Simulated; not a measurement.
# Structure search for Ga3AsN2

Theory: DFT PBE, scalar-relativistic, plane waves, PAW. All cells share a 420 eV cutoff and Γ-centred k meshes spaced at most about 0.3 Å⁻¹ (about 0.25 or finer for metals, 2π included). No spin polarisation.

The zero of energy is the elements' standard structures at the same level (N₂ as a molecule); no fitted shifts are applied.

All energies are static (0 K, no zero-point motion). Larger cells and other orderings weren't all tried, so the list isn't exhaustive. The zero gap of I-4m2, P3m1 may come from the functional, which often closes small gaps. The reference form of As is held partly by dispersion forces, which this level lacks.

Invented guesses were relaxed alike, and ends that match in structure were merged. ΔE counts from the first row. Coordination counts As or N atoms around Ga (for each partner element, those within 1.25 times its shortest distance or 1.15 times the sum of covalent radii, where it is the nearest in units of that sum or under 1.3; a plus sign parts groups by distance over the sum of covalent radii; a slash parts the counts of unlike sites). The ends were matched against large subsets of the Crystallography Open Database and the Materials Project, so a missing match doesn't prove that a structure is unreported.

```tsv
#	reached from	type and space group	atoms	Å³/atom	coordination	ΔE (meV/atom)	gap on mesh (eV)	in databases
1	As and N ordered on zinc blende sites	I-4m2 (No. 119)	6	15.1	Ga 4	0	0.00	no match
2	As and N ordered on zinc blende sites	P3m1 (No. 156)	6	15.3	Ga 4	42	0.00	no match
3	As and N ordered on rock salt sites	P-3m1 (No. 164)	6	13.0	Ga 6	348	0.00	no match
4	As and N ordered on rock salt sites	I4/mmm (No. 139)	6	13.5	Ga 2/4+2	552	0.00	no match
```

The lowest: Space group I-4m2 (No. 119), tetragonal, a = 3.507 Å, c = 14.748 Å. Ga on a site of symmetry -4m2 has 4 N at 2.03 Å; Ga on a site of symmetry 2mm has 2 N at 2.05 Å and 2 As at 2.38 Å; As has 4 Ga at 2.38 Å; N is surrounded by 4 Ga at 2.03–2.05 Å. Its energy over the elements is −0.14 eV/atom. Whether it is stable depends on the other phases of the system, which aren't compared here. An observed structure of this formula, if there is one, may be missing.

```cif
data_structure
_symmetry_space_group_name_H-M 'I-4m2'
_symmetry_Int_Tables_number 119
_cell_length_a 3.5067
_cell_length_b 3.5067
_cell_length_c 14.7482
_cell_angle_alpha 90.000
_cell_angle_beta 90.000
_cell_angle_gamma 90.000
_cell_volume 181.36
loop_
_atom_site_label
_atom_site_type_symbol
_atom_site_symmetry_multiplicity
_atom_site_Wyckoff_symbol
_atom_site_fract_x
_atom_site_fract_y
_atom_site_fract_z
_atom_site_occupancy
Ga1 Ga 2 a 0.00000 0.00000 0.00000 1
Ga2 Ga 4 e 0.50000 0.50000 0.14112 1
As1 As 2 d 0.50000 0.00000 0.25000 1
N1 N 4 f 0.00000 0.50000 0.06909 1
```

The second: Space group P3m1 (No. 156), trigonal, a = 3.468 Å, c = 8.795 Å. Ga on its first site has 1 N at 1.96 Å and 3 As at 2.34 Å; around Ga on its second site lie 3 N at 2.08 Å and 1 As at 2.50 Å; around As lie 3 Ga at 2.34 Å and 1 Ga at 2.50 Å; N on its first site is surrounded by 4 Ga at 1.98–2.08 Å; 2 more sites not described. Counting As or N atoms around Ga, the first and the second both have Ga 4. Shaken at random and relaxed again, row 3 came back. Cells without such a test can be saddle points.

```cif
data_structure
_symmetry_space_group_name_H-M 'P3m1'
_symmetry_Int_Tables_number 156
_cell_length_a 3.4678
_cell_length_b 3.4678
_cell_length_c 8.7954
_cell_angle_alpha 90.000
_cell_angle_beta 90.000
_cell_angle_gamma 120.000
_cell_volume 91.60
loop_
_atom_site_label
_atom_site_type_symbol
_atom_site_symmetry_multiplicity
_atom_site_Wyckoff_symbol
_atom_site_fract_x
_atom_site_fract_y
_atom_site_fract_z
_atom_site_occupancy
Ga1 Ga 1 a 0.00000 0.00000 0.04782 1
Ga2 Ga 1 b 0.33333 0.66667 0.62527 1
Ga3 Ga 1 c 0.66667 0.33333 0.33603 1
As1 As 1 b 0.33333 0.66667 0.90925 1
N1 N 1 c 0.66667 0.33333 0.56124 1
N2 N 1 a 0.00000 0.00000 0.27040 1
```

Some structure types and database cells were kept out of the candidates from the start, so a known form may be missing.
